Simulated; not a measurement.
**Cd3O2 polymorphs, one row open**

Level of theory: DFT PBE, scalar-relativistic, plane waves, PAW. All cells share a 420 eV cutoff and Γ-centred k meshes spaced about 0.3 Å⁻¹ or finer (0.25 for metals, 2π included). No spin polarisation.

These are static total energies at zero pressure. Rows are sorted by volume; energies count from the lowest form computed. Coordination counts O atoms around Cd (those within 1.25 times the shortest such distance or 1.15 times the sum of covalent radii, 1.27 where that leaves under three; a plus sign parts nearer from farther groups; the shortest distance is added where it exceeds 1.18 times the sum of covalent radii; a slash parts the counts of unlike sites).

```
row                         form    source  atoms         coordination  V (Å³/atom)  gap on mesh (eV)  ΔE (meV/atom)
  1  anti-tetradymite type, R-3m  invented      5               Cd 3/6         15.5                 0              0
  2                        P-3m1  invented      5               Cd 3/6         15.6                 0             25
  3                         Immm  invented      5             Cd 2+2/4         16.0                 0            101
  4                        P-3m1  invented      5               Cd 3/6         16.4                 0             90
  5                       I4/mmm  invented      5    Cd 2 from 2.7 Å/5         16.9                 0              ?
  6                       P4/nmm  invented     10  Cd 4 from 3.9 Å/5/6         17.1                 0             72
```

The cell of row 5:

```cif
data_structure
_symmetry_space_group_name_H-M 'I4/mmm'
_symmetry_Int_Tables_number 139
_cell_length_a 3.2682
_cell_length_b 3.2682
_cell_length_c 15.7797
_cell_angle_alpha 90.000
_cell_angle_beta 90.000
_cell_angle_gamma 90.000
_cell_volume 168.55
loop_
_atom_site_label
_atom_site_type_symbol
_atom_site_symmetry_multiplicity
_atom_site_Wyckoff_symbol
_atom_site_fract_x
_atom_site_fract_y
_atom_site_fract_z
_atom_site_occupancy
Cd1 Cd 4 e 0.50000 0.50000 0.17113 1
Cd2 Cd 2 a 0.00000 0.00000 0.00000 1
O1 O 4 e 0.00000 0.00000 0.17380 1
```

**Question.** Estimate the missing energy, and say where the row ranks.

**Answer.** 98 meV/atom, which puts it above row 4 and level, within the accuracy, with row 3. Counting O atoms around Cd, row 5 has Cd 2 from 2.7 Å/5 and the lowest form (row 1) has Cd 3/6.

An observed structure of this formula, if there is one, may be missing.

The k mesh leaves some 4 meV/atom of noise in the energy of each metallic cell. Cells relaxed within their symmetry can be saddle points. Some types were kept out of the candidates beforehand, so the set may lack a known form.

Wall time of the runs, where recorded: PBE cell relaxation (12 runs, 5 to 10 atoms), 12 s to 5.7 min each on one thread; PBE phonon run, 17 min on 3 threads. They ran on Arm Neoverse V2. Launch command of the longest: `dft run input.yaml --threads 3 --pin off --max-ram 7680MiB --backend cpu --events-out ev --progress --plain --runs-dir out`. The times give a sense of scale, and aren't a controlled comparison. The hosts were shared, and the program was a development build.
